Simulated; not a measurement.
An input:

```yaml
crystal:
  lattice:
    - [2.86350859, 0.0, 0.0]
    - [-1.431754295, 2.4798711829, 0.0]
    - [0.0, 0.0, 8.6373226098]
  atoms:
    - { symbol: Mn, position: [0.0, 1.0, 1.0], spin: 3.68 }
    - { symbol: Mn, position: [0.0, 1.0, 0.5], spin: 3.68 }
    - { symbol: Mn, position: [0.3333333333, 0.6666666667, 0.25], spin: -3.689 }
    - { symbol: Mn, position: [0.6666666667, 0.3333333333, 0.75], spin: -3.689 }
hamiltonian:
  xc: r2scan
  pseudopotentials:
    kind: paw
    paw:
      Mn: "pseudopotentials/Mn.paw"
basis:
  ecutwfc: 500
  fft_grid_basis: typed
kpoints:
  mp_grid: { grid: [14, 14, 4], shift: [0, 0, 0] }
magnetization:
  spin_polarized: true
scf:
  occupations: { method: fermi_dirac, width: 0.05 }
  lower_state_search: "off"
output:
  stress: true
```

Output

```
Engine: dft, x86_64-unknown-linux-gnu
Pseudopotentials: kind: paw
Pseudopotential: Mn, paw, valence charge 15, recommended cutoff 500 eV (meta_gga) 
Functional definition: r2SCAN
  parameter k0 = 0.174
  parameter k1 = 0.065
  parameter a1 = 4.9479
  exchange = r2scan_x(k0 = k0, k1 = k1, a1 = a1)
  correlation = r2scan_c
Crystal: 4 atoms, lattice volume = 61.335 Å³
Basis set: ecut = 500 eV, 1555 PW (Γ), exchange–correlation on 96×96×256 points (64 copies of the dense FFT grid, shifted against one another)
Bands: 45, of which v1, the nominal top of the filled ones, is band 30 counted from 1 (29 counted from 0)
Symmetry: 24 space group operations
Space group: P63/mmc (ITA 194), of the structure as read, at distance tolerance 3.9e-5 Å
Magnetic group: BNS 194.263 (UNI 1493), of the structure as read, at distance tolerance 3.9e-5 Å
k-points: 72 of 784
Non-local potential: Mn, projectors of the file, l = 0: 3, l = 1: 2, l = 2: 3, l = 3: 1
PAW form: soft (Blöchl's): semilocal exchange-correlation on the pseudo side does not see the compensation charge
PAW frozen core: Mn, regenerated for the run's functional (the file was generated under x = pbe(κ = 0.804, μ = 0.2195149727645171), c = pbe(β = 0.06672455060314922))
PAW one-centre angular grid: Mn, 590 points (default); XC on 160 Gauss nodes
Initial density: superposition of atomic densities (chi_scale 0.1, normalization cell)
Starting moments: Σ|m| = 14.738 μB on 4 of 4 sites
Initial wavefunctions: pseudopotential atomic-orbital guess
Functional: x = r2scan, c = r2scan; τ floored in thin density (d = 2e-4 eV/Å³)
iter 1 solved again at ethr=4.17e-4 eV; its pass at ethr=3.10e-3 eV (dr2=2.50e-1 eV) is discarded
SCF iter   1: F=-15615.099930 eV  HF=-15614.708686 eV  |F-HF|=3.91e-1  |Δ(HF+E_count)|=         —  Δρ=2.57e-2 (↑2.55e-2 ↓2.57e-2)  dr2=2.51e-1  dr2_τ=1.46e-2  dr2_m=2.85e-1  M=-0.041 μB ∫|m|=15.001 μB  β_m=0.30  ethr=4.17e-4  ⟨swp⟩=2.2  Hψ=30373  notcnv=0
Mixer restart at iter 1: flushing history
spin=Collinear: Kerker preconditioning applied to the charge; magnetization (m = ρ↑ − ρ↓) channel mixes plain (no charge-response kernel on spin).
spin-set hold released at iteration 1 (the charge has settled, or the pull on large starting moments outlasts its swing): the magnetisation degrees of freedom join the quasi-Newton model from the next iteration; the mixer history was flushed
SCF iter   2: F=-15615.300349 eV  HF=-15615.084830 eV  |F-HF|=2.16e-1  |Δ(HF+E_count)|=   3.76e-1  Δρ=2.34e-2 (↑2.22e-2 ↓2.34e-2)  dr2=8.98e-2  dr2_τ=5.29e-3  dr2_m=2.51e-1  M=-0.029 μB ∫|m|=15.192 μB  β_m=0.36  ethr=4.17e-4  ⟨swp⟩=2.8  Hψ=11501  notcnv=0  κ⁻¹=1.0e0(r=1)
SCF iter   3: F=-15615.373036 eV  HF=-15615.253222 eV  |F-HF|=1.20e-1  |Δ(HF+E_count)|=   1.68e-1  Δρ=1.66e-2 (↑1.66e-2 ↓1.65e-2)  dr2=5.07e-2  dr2_τ=2.65e-3  dr2_m=1.30e-1  M=-0.032 μB ∫|m|=15.394 μB  β_m=0.54  ethr=1.50e-4  ⟨swp⟩=2.0  Hψ=11474  notcnv=0  defer=412  κ⁻¹=2.1e-1(r=2)
SCF iter   4: F=-15615.436193 eV  HF=-15615.429966 eV  |F-HF|=6.23e-3  |Δ(HF+E_count)|=   1.77e-1  Δρ=3.22e-3 (↑2.91e-3 ↓3.22e-3)  dr2=1.26e-2  dr2_τ=1.79e-4  dr2_m=1.17e-3  M=-0.042 μB ∫|m|=15.796 μB  β_m=1.20  ethr=8.45e-5  ⟨swp⟩=3.0  Hψ=13685  notcnv=0  defer=486  κ⁻¹=1.3e-2(r=3)
SCF iter   5: F=-15615.441967 eV  HF=-15615.437156 eV  |F-HF|=4.81e-3  |Δ(HF+E_count)|=   7.19e-3  Δρ=1.94e-3 (↑1.94e-3 ↓1.68e-3)  dr2=5.22e-3  dr2_τ=2.95e-5  dr2_m=5.97e-4  M=-0.047 μB ∫|m|=15.825 μB  β_m=1.20  ethr=2.10e-5  ⟨swp⟩=2.0  Hψ=10711  notcnv=0  defer=649  κ⁻¹=4.7e-3(r=4)
SCF iter   6: F=-15615.444336 eV  HF=-15615.442920 eV  |F-HF|=1.42e-3  |Δ(HF+E_count)|=   5.76e-3  Δρ=9.57e-4 (↑9.57e-4 ↓9.04e-4)  dr2=2.43e-3  dr2_τ=8.06e-6  dr2_m=1.25e-5  M=-0.052 μB ∫|m|=15.889 μB  β_m=1.20  ethr=8.71e-6  ⟨swp⟩=2.0  Hψ=9868  notcnv=0  defer=654  κ⁻¹=1.6e-3(r=5)
SCF iter   7: F=-15615.445292 eV  HF=-15615.444361 eV  |F-HF|=9.31e-4  |Δ(HF+E_count)|=   1.44e-3  Δρ=7.28e-4 (↑5.95e-4 ↓7.28e-4)  dr2=7.46e-4  dr2_τ=8.28e-6  dr2_m=1.28e-5  M=-0.054 μB ∫|m|=15.920 μB  β_m=1.20  ethr=4.04e-6  ⟨swp⟩=2.0  Hψ=12055  notcnv=0  defer=655  κ⁻¹=6.3e-4(r=6)
SCF iter   8: F=-15615.445467 eV  HF=-15615.444911 eV  |F-HF|=5.56e-4  |Δ(HF+E_count)|=   5.49e-4  Δρ=4.27e-4 (↑4.27e-4 ↓4.09e-4)  dr2=2.07e-4  dr2_τ=4.07e-6  dr2_m=6.28e-6  M=-0.054 μB ∫|m|=15.926 μB  β_m=1.20  ethr=1.24e-6  ⟨swp⟩=2.0  Hψ=9258  notcnv=0  defer=655  κ⁻¹=2.2e-4(r=7)
SCF iter   9: F=-15615.445542 eV  HF=-15615.445488 eV  |F-HF|=5.44e-5  |Δ(HF+E_count)|=   5.77e-4  Δρ=1.66e-4 (↑1.66e-4 ↓1.35e-4)  dr2=3.13e-5  dr2_τ=5.98e-7  dr2_m=2.23e-6  M=-0.054 μB ∫|m|=15.913 μB  β_m=1.20  ethr=3.46e-7  ⟨swp⟩=2.0  Hψ=10831  notcnv=0  defer=655  κ⁻¹=3.0e-5(r=8)
SCF iter  10: F=-15615.445594 eV  HF=-15615.445551 eV  |F-HF|=4.31e-5  |Δ(HF+E_count)|=   6.31e-5  Δρ=1.22e-4 (↑1.22e-4 ↓1.19e-4)  dr2=1.19e-5  dr2_τ=2.77e-7  dr2_m=1.30e-6  M=-0.054 μB ∫|m|=15.914 μB  β_m=1.20  ethr=5.22e-8  ⟨swp⟩=2.0  Hψ=8236  notcnv=0  defer=655  κ⁻¹=1.5e-5(r=8)
SCF iter  11: F=-15615.445607 eV  HF=-15615.445594 eV  |F-HF|=1.27e-5  |Δ(HF+E_count)|=   4.33e-5  Δρ=7.28e-5 (↑7.28e-5 ↓6.60e-5)  dr2=5.51e-6  dr2_τ=1.01e-7  dr2_m=2.44e-7  M=-0.053 μB ∫|m|=15.917 μB  β_m=1.20  ethr=1.99e-8  ⟨swp⟩=2.2  Hψ=10351  notcnv=0  defer=655  κ⁻¹=1.5e-5(r=8)
SCF iter  12: F=-15615.445609 eV  HF=-15615.445607 eV  |F-HF|=2.26e-6  |Δ(HF+E_count)|=   1.24e-5  Δρ=4.18e-5 (↑4.18e-5 ↓3.87e-5)  dr2=2.32e-6  dr2_τ=2.52e-8  dr2_m=6.02e-8  M=-0.053 μB ∫|m|=15.917 μB  β_m=1.20  ethr=9.18e-9  ⟨swp⟩=2.0  Hψ=9992  notcnv=0  defer=655  κ⁻¹=7.1e-5(r=8)
SCF iter  13: F=-15615.445610 eV  HF=-15615.445610 eV  |F-HF|=1.14e-7  |Δ(HF+E_count)|=   3.06e-6  Δρ=1.85e-5 (↑1.85e-5 ↓1.69e-5)  dr2=3.86e-7  dr2_τ=8.73e-9  dr2_m=2.04e-8  M=-0.053 μB ∫|m|=15.916 μB  β_m=1.20  ethr=3.86e-9  ⟨swp⟩=2.0  Hψ=10077  notcnv=0  defer=655  κ⁻¹=3.8e-5(r=8)
SCF iter  14: F=-15615.445610 eV  HF=-15615.445610 eV  |F-HF|=3.57e-7  |Δ(HF+E_count)|=   1.52e-7  Δρ=8.88e-6 (↑8.88e-6 ↓8.38e-6)  dr2=5.96e-8  dr2_τ=3.08e-9  dr2_m=2.85e-9  M=-0.053 μB ∫|m|=15.916 μB  β_m=1.20  ethr=1.67e-10  ⟨swp⟩=3.4  Hψ=22633  notcnv=0  κ⁻¹=2.4e-5(r=8)
SCF iter  15: F=-15615.445610 eV  HF=-15615.445610 eV  |F-HF|=1.65e-7  |Δ(HF+E_count)|=   2.62e-7  Δρ=6.12e-6 (↑6.12e-6 ↓5.86e-6)  dr2=4.25e-8  dr2_τ=9.55e-10  dr2_m=5.18e-10  M=-0.053 μB ∫|m|=15.916 μB  β_m=1.20  ethr=9.93e-11  ⟨swp⟩=4.0  Hψ=19089  notcnv=0  κ⁻¹=1.8e-5(r=8)
SCF iter  16: F=-15615.445610 eV  HF=-15615.445610 eV  |F-HF|=4.17e-8  |Δ(HF+E_count)|=   1.41e-7  Δρ=4.15e-6 (↑4.15e-6 ↓3.70e-6)  dr2=2.58e-8  dr2_τ=2.28e-10  dr2_m=2.23e-10  M=-0.053 μB ∫|m|=15.916 μB  ethr=7.09e-11  ⟨swp⟩=4.0  Hψ=17785  notcnv=0
SCF 1 converged in 16 iterations: F = -15615.445610 eV  dr2 = 2.58e-8
this state was not tested for a lower state beside it, because the mixer in use, unlike msr1, does not test its closes by its own steps (another_mixer; see scf.mixing.algorithm and scf.lower_state_search)
SCF converged after 16 iterations
Magnetization: -0.0528 μB (29.9736 up, 30.0264 down)
Absolute magnetization: 15.9160 μB (∫|ρ↑−ρ↓|, with the PAW one-centre terms)
Spin contamination: 7.5595 ħ² per cell (⟨S²⟩ above its minimum at these occupations)
Per-site moments (μB) at R_I (Å): [(3.7666396739472683, 1.1218131473395585), (3.766639673947265, 1.1218131473395585), (-3.7846940516621412, 1.1218131473395585), (-3.7846940516621412, 1.1218131473395585)]
Free energy (F): -15615.445610 eV
Harris-Foulkes:  -15615.445610 eV  (|F-HF|=4.17e-8)
Internal energy: -15615.430407 eV  (E = F + TS)
E sigma→0 (E₀):  -15615.438009 eV
Entropy (-TS):   -0.015203 eV (-3.801 meV/atom)
Fermi energy:    14.327767 eV
--- Per-component energies (eV) ---
  E_band       = -1090.947221
  E_kinetic    = 1198.431699
  E_local      = -7771.653433  (includes V_loc(G=0)·N_el)
  E_nonlocal   = 992.416010
  E_hartree    = 3178.220015
  E_xc         = -432.600930
  E_vxc        = -637.233026  (∫ρ·V_xc dr)
  E_paw        = -5252.030485  (= ΣΔE_a)
  E_vpaw       = -1273.528068  (= ΣTr[D̂ρ^β])
  E_aug_tail   = -0.000017  (compensation charges beyond the density's cutoff)
  E_vtau       = 44.164583  (kinetic-family band-sum trace: ∫τ·v_τ [+ j·A + Jᵃ·Aᵃ] dr)
  E_ewald      = -7527.081094
  E_core_change = -1.132172  (= ΣΔE_core)
  E_smearing   = -0.015203  (= −TS)
  E_closure    = 0.000000  (closes the sum)
  Σ components = -15615.445610   (vs F -15615.445610, Δ=0.00e0)
--- Stress (GPa, compression-positive) ---
       -2.693216       0.000000       0.000000
        0.000000      -2.693216       0.000000
        0.000000       0.000000      -2.336526
  P = ⅓ Tr σ = -2.5743 GPa (-25.743 kbar)
```

Launched by

```sh
dft run input.yaml --threads 1 --pin off --max-ram 3584MiB --backend cpu --events-out ev --progress --plain --runs-dir out
```

On 1 thread of Intel(R) Xeon(R) Platinum 8259CL CPU @ 2.50GHz (Skylake/Cascade Lake) (shared host) this took about 100 s of wall time and 100 s of CPU time.
